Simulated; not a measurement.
Theory: DFT PBE, scalar-relativistic, plane waves, PAW. Settings: cutoff 420 eV, Γ-centred meshes spaced at most about 0.3 Å⁻¹, and about 0.25 Å⁻¹ or finer for metals (2π included), Gaussian smearing. No spin polarisation.

Temperature and zero-point effects are left out.

Two forms of Hf3ZrTe8 were relaxed alike.

A.

```cif
data_structure
_symmetry_space_group_name_H-M 'P-3m1'
_symmetry_Int_Tables_number 164
_cell_length_a 3.9769
_cell_length_b 3.9769
_cell_length_c 28.6377
_cell_angle_alpha 90.000
_cell_angle_beta 90.000
_cell_angle_gamma 120.000
_cell_volume 392.24
loop_
_atom_site_label
_atom_site_type_symbol
_atom_site_symmetry_multiplicity
_atom_site_Wyckoff_symbol
_atom_site_fract_x
_atom_site_fract_y
_atom_site_fract_z
_atom_site_occupancy
Zr1 Zr 1 a 0.00000 0.00000 0.00000 1
Hf1 Hf 2 c 0.00000 0.00000 0.24861 1
Hf2 Hf 1 b 0.00000 0.00000 0.50000 1
Te1 Te 2 d 0.66667 0.33333 0.18676 1
Te2 Te 2 d 0.66667 0.33333 0.43813 1
Te3 Te 2 d 0.66667 0.33333 0.68948 1
Te4 Te 2 d 0.66667 0.33333 0.93714 1
```

B.

```cif
data_structure
_symmetry_space_group_name_H-M 'P-3m1'
_symmetry_Int_Tables_number 164
_cell_length_a 7.9490
_cell_length_b 7.9490
_cell_length_c 7.1691
_cell_angle_alpha 90.000
_cell_angle_beta 90.000
_cell_angle_gamma 120.000
_cell_volume 392.30
loop_
_atom_site_label
_atom_site_type_symbol
_atom_site_symmetry_multiplicity
_atom_site_Wyckoff_symbol
_atom_site_fract_x
_atom_site_fract_y
_atom_site_fract_z
_atom_site_occupancy
Zr1 Zr 1 a 0.00000 0.00000 0.00000 1
Hf1 Hf 3 e 0.00000 0.50000 0.00000 1
Te1 Te 6 i 0.33542 0.16771 0.75149 1
Te2 Te 2 d 0.33333 0.66667 0.75260 1
```

Question: Which arrangement of the elements on these sites is preferred, and by what margin?

Answer: They are level within the accuracy (under 1 meV/atom apart). The two share one framework of sites and differ in which element sits where. A has Zr and Hf ordered on cadmium iodide sites, space group P-3m1 (No. 164), 32.7 Å³/atom and no gap on its mesh; B has Zr and Hf ordered on cadmium iodide sites, space group P-3m1 (No. 164), 32.7 Å³/atom and no gap. Counting Te atoms around Hf and Zr (those within 1.25 times the shortest such distance or 1.15 times the sum of covalent radii), A and B both have Hf 6, Zr 6. Both come from invented guesses.

For metals, differences of a few meV/atom aren't resolved. No dispersion correction is applied, so the spacing and binding between layers, chains or molecules are poorly described (P-3m1 at 32.7 Å³/atom), and this can change margins and order among such cells. Spin–orbit coupling, which can matter for Hf and Te, is left out. Cells relaxed within their symmetry can be saddle points.
